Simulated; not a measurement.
**ZrC (PbO type): how the settings move a single-point run**

Aim: see which settings change the result for ZrC (PbO type), by how much, and at what cost.

Program: an electronic-structure code. Level of theory: reference: DFT PBE, scalar-relativistic, plane waves, PAW. These are calculated values, not measurements.

3 further runs of the same task are left out: 3 that didn't finish. Runs told in other sessions of the task aren't counted.

## Step 1: The starting structure

It takes space group P4/nmm (No. 129, tetragonal). The conventional cell has a = 4.243 Å, b = 4.243 Å, c = 3.112 Å, α = 90.00°, β = 90.00°, γ = 90.00°. Zr (site symmetry 4mm) has 4 C at 2.24 Å in its first shell of neighbours. C (site symmetry -4m2) has 4 Zr at 2.24 Å in its first shell of neighbours.

Structure file:

```cif
data_structure
_symmetry_space_group_name_H-M 'P4/nmm:1'
_symmetry_Int_Tables_number 129
_cell_length_a 4.2426
_cell_length_b 4.2426
_cell_length_c 3.1124
_cell_angle_alpha 90.000
_cell_angle_beta 90.000
_cell_angle_gamma 90.000
_cell_volume 56.02
loop_
_atom_site_label
_atom_site_type_symbol
_atom_site_symmetry_multiplicity
_atom_site_Wyckoff_symbol
_atom_site_fract_x
_atom_site_fract_y
_atom_site_fract_z
_atom_site_occupancy
Zr1 Zr 2 c 0.50000 0.00000 0.22827 1
C1 C 2 a 0.00000 0.00000 0.00000 1
```

## Step 2: Reference

input.yaml

```yaml
crystal:
  lattice:
    - [4.2425692316, 0.0, 0.0]
    - [0.0, 4.2425692316, 0.0]
    - [0.0, 0.0, 3.1123587551]
  atoms:
    - { symbol: Zr, position: [0.5, 0.0, 0.2282707802] }
    - { symbol: Zr, position: [0.0, 0.5, 0.7717292198] }
    - { symbol: C, position: [0.0, 0.0, 0.0] }
    - { symbol: C, position: [0.5, 0.5, 0.0] }
basis:
  ecutwfc: 420
  ecutrho_ratio: 4
kpoints:
  mp_grid: { grid: [8, 8, 12] }
  band_path:
    path:
      - [[0.0, 0.0, 0.0], [0.0, 0.5, 0.0], [0.5, 0.5, 0.0], [0.0, 0.0, 0.0], [0.0, 0.0, 0.5], [0.0, 0.5, 0.5], [0.5, 0.5, 0.5], [0.0, 0.0, 0.5]]
      - [[0.0, 0.5, 0.0], [0.0, 0.5, 0.5]]
      - [[0.5, 0.5, 0.0], [0.5, 0.5, 0.5]]
    npoints: 14
hamiltonian:
  xc: pbe
scf:
  occupations: { method: gaussian, width: 0.05 }
  n_extra_bands: 15
output:
  forces: true
  stress: true
  eigenvalues: true
  populations: true
  dos: { projected: true, de: 0.02, nscf_kmesh: { grid: [12, 12, 18] } }
  bader: true
  write_density: true
  write_potential: true
  elf: true
  volumetric_format: npy
```

Command:

```bash
> dft run input.yaml --threads 2 --pin off --max-ram 2662MiB --backend cpu --events-out ev --progress --plain --runs-dir out
```

The main lines of its log:

```text
[...]
Basis set: ecut = 420 eV, 1083 PW (Γ), exchange–correlation on 60×60×48 points (8 copies of the dense FFT grid, shifted against one another)
[...]
k-points: 105 of 768
[...]
SCF iter   1: F=—  HF=-8870.120794 eV  |F-HF|=—  |Δ(HF+E_count)|=         —  Δρ=1.00e-2  dr2=8.16e-2  ethr=1.77e-3  ⟨swp⟩=5.1  Hψ=13337  notcnv=0  defer=210
preconditioner: auto → Kerker (q_TF=auto, 2.485 Å⁻¹)  [metal: Δε(μ)=0.039 eV  Ē_g=11.066 eV  σ=0.050 eV  W_gap=0.39  n_scr=10 (ndim 8)  ℏωp=19.8 eV  f_vac=0.000  D(μ)=1.26/eV (n_scr^D=6)]
SCF iter   2: F=—  HF=-8870.110662 eV  |F-HF|=—  |Δ(HF+E_count)|=   1.01e-2  Δρ=5.61e-3  dr2=2.70e-2  ethr=2.55e-4  ⟨swp⟩=1.0  Hψ=4095  notcnv=0  defer=439
[...]
SCF iter   6: F=—  HF=-8870.105858 eV  |F-HF|=—  |Δ(HF+E_count)|=   2.70e-7  Δρ=1.16e-5  dr2=1.19e-7  ethr=8.00e-9  ⟨swp⟩=2.4  Hψ=3406  notcnv=0  defer=441
SCF iter   7: F=-8870.105858 eV  HF=-8870.105858 eV  |F-HF|=2.05e-9  |Δ(HF+E_count)|=   2.34e-8  Δρ=2.16e-6  dr2=3.42e-9  ethr=3.13e-10  ⟨swp⟩=11.2  Hψ=18422  notcnv=0
[...]
SCF converged after 7 iterations
Free energy (F): -8870.105858 eV
[...]
E sigma→0 (E₀):  -8870.105636 eV
[...]
Fermi energy:    14.280186 eV
[...]
  P = ⅓ Tr σ = -0.0071 GPa (-0.071 kbar)
[...]
```

It took 30 s on 2 threads of Arm Neoverse V2, shared host; peak memory 0.52 GiB.

## Step 3: Changing settings: ecutwfc 33.1 Ry, ecutrho_ratio 8

input.yaml

```yaml
crystal:
  lattice:
    - [4.2425692316, 0.0, 0.0]
    - [0.0, 4.2425692316, 0.0]
    - [0.0, 0.0, 3.1123587551]
  atoms:
    - { symbol: Zr, position: [0.5, 0.0, 0.2282707802] }
    - { symbol: Zr, position: [0.0, 0.5, 0.7717292198] }
    - { symbol: C, position: [0.0, 0.0, 0.0] }
    - { symbol: C, position: [0.5, 0.5, 0.0] }
basis:
  ecutwfc: "33.1 Ry"
  ecutrho_ratio: 8
kpoints:
  mp_grid: { grid: [8, 8, 12] }
hamiltonian:
  xc: pbe
scf:
  occupations: { method: gaussian, width: 0.05 }
output:
  forces: true
  stress: true
```

Command:

```bash
> dft run input.yaml --threads 2 --pin off --max-ram 2662MiB --backend cpu --events-out ev --progress --plain --runs-dir out
```

The log of the run, shortened:

```text
Warning: RAYON_NUM_THREADS=2 ignored (pool sized by the plan → 2); use --threads N
[...]
Pseudopotentials: kind: paw
Pseudopotential: Zr, paw, valence charge 12, recommended cutoff 420 eV (normal), Zr.paw
Pseudopotential: C, paw, valence charge 4, recommended cutoff 420 eV (normal), C.paw
Functional definition: PBE
[...]
Crystal: 4 atoms, lattice volume = 56.021 Å³
Basis set: ecut = 450.3484423711014 eV, 1227 PW (Γ), exchange–correlation on 90×90×64 points (8 copies of the dense FFT grid, shifted against one another)
Bands: 20, of which v1, the nominal top of the filled ones, is band 16 counted from 1 (15 counted from 0)
Symmetry: 16 space group operations
Space group: P4/nmm (ITA 129), of the structure as read, at distance tolerance 3.8e-5 Å
k-points: 105 of 768
[...]
SCF iter   1: F=—  HF=-8870.124737 eV  |F-HF|=—  |Δ(HF+E_count)|=         —  Δρ=9.87e-3  dr2=7.86e-2  ethr=1.77e-3  ⟨swp⟩=4.2  Hψ=8708  notcnv=0
[...]
SCF iter   6: F=-8870.110250 eV  HF=-8870.110250 eV  |F-HF|=4.62e-9  |Δ(HF+E_count)|=   5.92e-7  Δρ=6.10e-6  dr2=6.76e-9  ethr=3.13e-10  ⟨swp⟩=4.0  Hψ=7588  notcnv=0
[...]
SCF converged after 6 iterations
Free energy (F): -8870.110250 eV
[...]
E sigma→0 (E₀):  -8870.110028 eV
Entropy (-TS):   -0.000444 eV (-0.111 meV/atom)
Fermi energy:    14.280045 eV
[...]
--- Forces (eV/Å), atoms counted from 1 ---
  atom   1  Zr     0.00000000     0.00000000     0.00028044
  atom   2  Zr     0.00000000     0.00000000    -0.00028044
  atom   3  C      0.00000000     0.00000000     0.00000000
  atom   4  C      0.00000000     0.00000000     0.00000000
[...]
--- Stress (GPa, compression-positive) ---
       -0.012071       0.000000       0.000000
        0.000000      -0.012071       0.000000
        0.000000       0.000000      -0.024350
  P = ⅓ Tr σ = -0.0162 GPa (-0.162 kbar)
```

Run time: 3.4 s. Hardware: 2 threads of Arm Neoverse V2, shared host; peak memory 0.44 GiB.

Changing the cutoff and numerical grids moves the energy by -1.1 meV/atom.

## Step 4: Changing settings: accuracy medium

input.yaml

```yaml
crystal:
  lattice:
    - [4.2425692316, 0.0, 0.0]
    - [0.0, 4.2425692316, 0.0]
    - [0.0, 0.0, 3.1123587551]
  atoms:
    - { symbol: Zr, position: [0.5, 0.0, 0.2282707802] }
    - { symbol: Zr, position: [0.0, 0.5, 0.7717292198] }
    - { symbol: C, position: [0.0, 0.0, 0.0] }
    - { symbol: C, position: [0.5, 0.5, 0.0] }
basis:
  ecutwfc: 420
  ecutrho_ratio: 4
kpoints:
  mp_grid: { grid: [8, 8, 12] }
hamiltonian:
  xc: pbe
scf:
  occupations: { method: gaussian, width: 0.05 }
output:
  forces: true
  stress: true
accuracy: medium
```

Command:

```bash
> dft run input.yaml --threads 2 --pin off --max-ram 2662MiB --backend cpu --events-out ev --progress --plain --runs-dir out
```

The log of the run, shortened:

```text
Warning: RAYON_NUM_THREADS=2 ignored (pool sized by the plan → 2); use --threads N
[...]
[... 4 set-up lines as earlier in the session ...]
[...]
Crystal: 4 atoms, lattice volume = 56.021 Å³
Basis set: ecut = 420 eV, 1083 PW (Γ), exchange–correlation on 60×60×48 points (8 copies of the dense FFT grid, shifted against one another)
Bands: 20, of which v1, the nominal top of the filled ones, is band 16 counted from 1 (15 counted from 0)
[... 2 set-up lines as earlier in the session ...]
k-points: 105 of 768
[...]
SCF iter   1: F=—  HF=-8870.120271 eV  |F-HF|=—  |Δ(HF+E_count)|=         —  Δρ=9.89e-3  dr2=7.93e-2  ethr=1.77e-3  ⟨swp⟩=4.1  Hψ=8632  notcnv=0
[...]
SCF iter   6: F=-8870.105858 eV  HF=-8870.105858 eV  |F-HF|=4.35e-9  |Δ(HF+E_count)|=   5.77e-7  Δρ=6.02e-6  dr2=6.75e-9  ethr=3.13e-10  ⟨swp⟩=4.0  Hψ=7586  notcnv=0
[...]
SCF converged after 6 iterations
Free energy (F): -8870.105858 eV
[...]
E sigma→0 (E₀):  -8870.105636 eV
Entropy (-TS):   -0.000444 eV (-0.111 meV/atom)
Fermi energy:    14.280192 eV
[...]
--- Forces (eV/Å), atoms counted from 1 ---
  atom   1  Zr     0.00000000     0.00000000    -0.00001400
  atom   2  Zr     0.00000000     0.00000000     0.00001400
  atom   3  C      0.00000000     0.00000000    -0.00000000
  atom   4  C      0.00000000     0.00000000     0.00000000
[...]
--- Stress (GPa, compression-positive) ---
       -0.003057       0.000000       0.000000
        0.000000      -0.003057       0.000000
        0.000000       0.000000      -0.014641
  P = ⅓ Tr σ = -0.0069 GPa (-0.069 kbar)
```

Run time: 3.1 s. Hardware: 2 threads of Arm Neoverse V2, shared host; peak memory 0.38 GiB.

The changed input (accuracy level) leaves the energy the same to the digits printed.

## Step 5: Variant: basis.precision f64, eigensolver.kind davidson, scf.algorithm density_mixing

input.yaml

```yaml
crystal:
  lattice:
    - [4.2425692316, 0.0, 0.0]
    - [0.0, 4.2425692316, 0.0]
    - [0.0, 0.0, 3.1123587551]
  atoms:
    - { symbol: Zr, position: [0.5, 0.0, 0.2282707802] }
    - { symbol: Zr, position: [0.0, 0.5, 0.7717292198] }
    - { symbol: C, position: [0.0, 0.0, 0.0] }
    - { symbol: C, position: [0.5, 0.5, 0.0] }
basis:
  ecutwfc: 420
  ecutrho_ratio: 4
  precision: f64
kpoints:
  mp_grid: { grid: [8, 8, 12] }
hamiltonian:
  xc: pbe
scf:
  occupations: { method: gaussian, width: 0.05 }
  eigensolver: { kind: davidson }
  algorithm: density_mixing
output:
  forces: true
  stress: true
```

Command:

```bash
> dft run input.yaml --threads 2 --pin off --max-ram 2662MiB --backend cpu --events-out ev --progress --plain --runs-dir out
```

The log of the run, shortened:

```text
Warning: RAYON_NUM_THREADS=2 ignored (pool sized by the plan → 2); use --threads N
[...]
[... 4 set-up lines as earlier in the session ...]
[...]
Crystal: 4 atoms, lattice volume = 56.021 Å³
Basis set: ecut = 420 eV, 1083 PW (Γ), exchange–correlation on 60×60×48 points (8 copies of the dense FFT grid, shifted against one another)
Bands: 20, of which v1, the nominal top of the filled ones, is band 16 counted from 1 (15 counted from 0)
[... 2 set-up lines as earlier in the session ...]
k-points: 105 of 768
[...]
SCF iter   1: F=—  HF=-8870.118704 eV  |F-HF|=—  |Δ(HF+E_count)|=         —  Δρ=9.86e-3  dr2=7.90e-2  ethr=1.77e-3  ⟨swp⟩=5.1  Hψ=8737  notcnv=0
[...]
SCF iter   6: F=-8870.105858 eV  HF=-8870.105858 eV  |F-HF|=1.12e-8  |Δ(HF+E_count)|=   8.77e-7  Δρ=8.21e-6  dr2=2.38e-8  ethr=2.98e-9  ⟨swp⟩=3.2  Hψ=5103  notcnv=0  defer=2
[...]
SCF converged after 6 iterations
Free energy (F): -8870.105858 eV
[...]
E sigma→0 (E₀):  -8870.105636 eV
Entropy (-TS):   -0.000444 eV (-0.111 meV/atom)
Fermi energy:    14.280200 eV
[...]
--- Forces (eV/Å), atoms counted from 1 ---
  atom   1  Zr     0.00000000     0.00000000     0.00003125
  atom   2  Zr     0.00000000     0.00000000    -0.00003125
  atom   3  C      0.00000000     0.00000000     0.00000000
  atom   4  C      0.00000000     0.00000000     0.00000000
[...]
--- Stress (GPa, compression-positive) ---
       -0.002477       0.000000       0.000000
        0.000000      -0.002477       0.000000
        0.000000       0.000000      -0.015252
  P = ⅓ Tr σ = -0.0067 GPa (-0.067 kbar)
```

Wall time 3.9 s (2 threads of Arm Neoverse V2, shared host); peak memory 0.35 GiB.

Same state: the changed arithmetic precision and solver leaves the energy within 0.5 meV/atom.

## Step 6: Side by side

| run | ending | energy change | pressure (GPa) | gap (eV) | force (eV/Å) | cycles | time |
| --- | --- | --- | --- | --- | --- | --- | --- |
| reference | converged | 0 | 0.0 | 0.00 | 0.00 | 7 | 30 s |
| 1: ecutwfc 33.1 Ry, ecutrho_ratio 8 | converged | -1.1 meV/atom | 0.0 | 0.00 | 0.00 | 6 | 3.4 s |
| 2: accuracy medium | converged | 0.0 meV/atom | 0.0 | 0.00 | 0.00 | 6 | 3.1 s |
| 3: basis.precision f64, eigensolver.kind davidson, scf.algorithm density_mixing | converged | 0.0 meV/atom | 0.0 | 0.00 | 0.00 | 6 | 3.9 s |

Times don't compare one to one where runs were asked for different outputs or read a saved state (see the inputs); cycles may leave out searches for a lower state.

Residual by cycle in the longest SCF loop of each run; runs are numbered as in the table. The quantity is the density residual dr2, in eV.

| cycle | reference | run 1 | run 2 | run 3 |
| --- | --- | --- | --- | --- |
| 1 | 0.0816 | 0.0786 | 0.0793 | 0.079 |
| 2 | 0.027 | 0.00671 | 0.00668 | 0.00689 |
| 3 | 4.5e-4 | 4.1e-4 | 4.1e-4 | 4.0e-4 |
| 4 | 2.1e-5 | 2.0e-5 | 2.0e-5 | 2.1e-5 |
| 5 | 2.6e-6 | 6.6e-7 | 6.6e-7 | 9.5e-7 |
| 6 | 1.2e-7 | 6.8e-9 | 6.8e-9 | 2.4e-8 |
| 7 | 3.4e-9 | - | - | - |

What this shows: Of the converged runs whose energies compare with the reference's, «ecutwfc 33.1 Ry, ecutrho_ratio 8» moves the energy most (-1.1 meV/atom).
